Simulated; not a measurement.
# Zn, bcc: geometry optimisation

Method: DFT, PBE, plane waves (420 eV) with PAW, scalar-relativistic.

k-point mesh 14×14×14, Fermi-Dirac smearing 0.1 eV, no spin polarisation. Cell and atoms relax.

Starting structure:

```yaml
crystal:
  lattice:
    - [-1.56085, 1.56085, 1.56085]
    - [1.56085, -1.56085, 1.56085]
    - [1.56085, 1.56085, -1.56085]
  atoms:
    - { symbol: Zn, position: [0.00000, 0.00000, 0.00000] }
```

Problem. The pressure at the start is 0.6 GPa. By how much does the volume change?

Solution. From 15.21 to 15.35 Å³ per atom, 0.9 %. The final cell has a = 3.131 Å.

Problem. How much energy does the relaxation gain?

Solution. 0.3 meV per atom.

Run time: the PBE relaxation behind this took 4.7 s (wall time) on one thread (processor not recorded). The program was a development build.
